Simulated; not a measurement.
O started in the widest void in monoclinic HfO2, 97 atoms, charge −2 (first site at 0.556, 0.282, 0.501 in fractions of the cell)

All numbers come from an electronic-structure code (PAW, plane waves, no spin–orbit coupling) at the single k point (¼, ¼, ¼) without its symmetry partners. The atoms were relaxed with PBEsol in a fixed cell; other functionals are single points on those atoms unless said otherwise. The valence top and gap of the host come from its small cell on a dense mesh, with the band extrema sought between the mesh points, lined up by the mean potential, PBEsol gap 3.97 eV, HSE06 gap 5.67 eV. The charge correction uses an assumed dielectric constant of 18.

Cell: a = 10.192 Å, b = 10.353 Å, c = 10.541 Å, α = 90.00°, β = 99.61°, γ = 90.00°.

Nearest atoms after relaxation, from the placed atom (for vacancies from the middle of the vacant sites): Hf at 2.07 Å, Hf at 2.11 Å, Hf at 2.16 Å, O at 2.34 Å, O at 2.40 Å, O at 2.53 Å, O at 2.57 Å, O at 2.60 Å.

Chemical potentials μ are those of reference phases of the elements at zero temperature by the same functional (the usual solids, diamond for C, grey Sn, and the molecules H2, N2, O2, F2, Cl2, Br2 and S8).

```
functional  E(defect) − E(host) − Σ nμ + q·E_VBM (eV)  monopole (eV)  alignment (eV)  formation energy at E_F = VBM (eV)  moment (μB)            wall time, shared host
    PBEsol                                       4.20           0.44           -0.30                                4.34  0 (no spin)  43 s on NVIDIA H100 (relaxation)
```

Q: Estimate the formation energy and moment that HSE06 gives on these atoms.

A: 6.82 eV at E_F = VBM (6.67 eV before the monopole term 0.44 eV and the alignment -0.29 eV), moment 0 (no spin).

HSE06 one-electron levels near the gap (the ten most localised at most), from the host's valence top, not corrected for the charge's images:

```tsv
level (eV)	spin	filling	atoms sharing it	element of the atom with most weight
-0.27	both	2.00	19.6	O
-0.14	both	2.00	21.2	O
0.30	both	2.00	6.1	O
0.41	both	2.00	6.4	O
5.83	both	0.00	52.7	spread
5.93	both	0.00	57.9	spread
```

All elements are taken at their own reference at once; growth conditions shift these energies, within the limits that competing phases set.

One k point and a cell of this size can leave errors of several tenths of an eV in such numbers.
